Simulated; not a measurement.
Computed with an electronic-structure code, DFT PBE, scalar-relativistic, plane waves, PAW. Settings: cutoff 420 eV, Γ-centred meshes spaced at most about 0.3 Å⁻¹, and about 0.25 Å⁻¹ or finer for metals (2π included), Gaussian smearing. Spin is collinear in cells that carry moments; the others ran without spin or lost their moments.

All energies are static (0 K, no zero-point motion).

Question: Order these relaxed structures of Sc₅Mo by energy, lowest first, with the energy over the lowest of them.
A.
(parallel moments up to 0.3 μB)
```
Sc Mo
1.0
     4.95666    0.00000    0.00000
    -2.47833    4.29259    0.00000
     0.00000    0.00000    6.06177
Sc Mo
5 1
Direct
  0.66667 0.33333 0.73572
  0.00000 0.00000 0.00000
  0.66667 0.33333 0.26428
  0.33333 0.66667 0.26428
  0.33333 0.66667 0.73572
  0.00000 0.00000 0.50000
```

B.
(no moments)
```
Sc Mo
1.0
     5.55840    0.00000    0.00000
    -2.77920    4.81372    0.00000
     0.00000    0.00000    4.94672
Sc Mo
5 1
Cartesian
  -1.9088 3.3061 0.0000
  3.8176 0.0000 0.0000
  0.8704 1.5076 0.0000
  2.7792 1.6046 2.4734
  0.0000 3.2091 2.4734
  0.0000 0.0000 2.4734
```

Answer: B (0 meV/atom), A (85 meV/atom). Forms: B P-62m; A P6/mmm. Counting all near atoms (those within 1.25 times the shortest distance at each site; a plus sign parts nearer from farther groups; a slash parts the counts of unlike sites): B has Sc 12, Mo 12; A has Sc 4+7/14, Mo 14. Both come from invented guesses. The lowest form computed isn't among them: it has space group P4/nmm (No. 129), 22.9 Å³/atom and lies 56 meV/atom below the best shown. Even the lowest of the cells shown lies +0.09 eV/atom against the elements.

Another magnetic order may lie lower. Cells relaxed within their symmetry can be saddle points. Some types were kept out of the candidates beforehand, so the set may lack a known form.
